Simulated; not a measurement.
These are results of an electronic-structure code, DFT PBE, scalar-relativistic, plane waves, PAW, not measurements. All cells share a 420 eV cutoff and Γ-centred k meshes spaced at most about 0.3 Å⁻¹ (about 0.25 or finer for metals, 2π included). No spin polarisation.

These are static total energies at zero pressure.

Question: Which of these relaxed structures of GaSb₅ is the lowest in energy?
A.

```xyz
6
Lattice="6.1774 0.0000 0.0000 -3.0887 5.3498 0.0000 0.0000 0.0000 5.5925" Properties=species:S:1:pos:R:3 pbc="T T T"
Ga    0.0000    0.0000    0.0000
Sb    3.0887    0.0000    2.7963
Sb    1.5443    2.6749    2.7963
Sb   -1.5443    2.6749    2.7963
Sb    0.0000    3.5665    0.0000
Sb    3.0887    1.7833    0.0000
```

B.

```xyz
6
Lattice="3.3752 0.0000 0.0000 -1.6876 2.9230 0.0000 0.0000 0.0000 15.9934" Properties=species:S:1:pos:R:3 pbc="T T T"
Ga    0.0000    0.0000    0.0000
Sb    1.6876    0.9743   13.5499
Sb    0.0000    0.0000   10.7395
Sb    1.6876    0.9743    7.9967
Sb    0.0000    0.0000    5.2539
Sb    1.6876    0.9743    2.4435
```

Answer: B. The other, A, lies 111 meV/atom higher. Forms: B P-6m2; A CaCu5 type, P6/mmm. Counting Sb atoms around Ga (those within 1.25 times the shortest such distance or 1.15 times the sum of covalent radii, 1.27 where that leaves under three; a plus sign parts nearer from farther groups; the shortest distance is added where it exceeds 1.18 times the sum of covalent radii): B has Ga 6 from 3.1 Å; A has Ga 6+12 from 3.6 Å. Both come from invented guesses. Even the lowest of the cells shown lies +0.24 eV/atom against the elements.

Spin–orbit coupling, which can matter for Sb, is left out. Cells relaxed within their symmetry can be saddle points. Some candidate types were left out of the draw beforehand, so a known form may be missing.
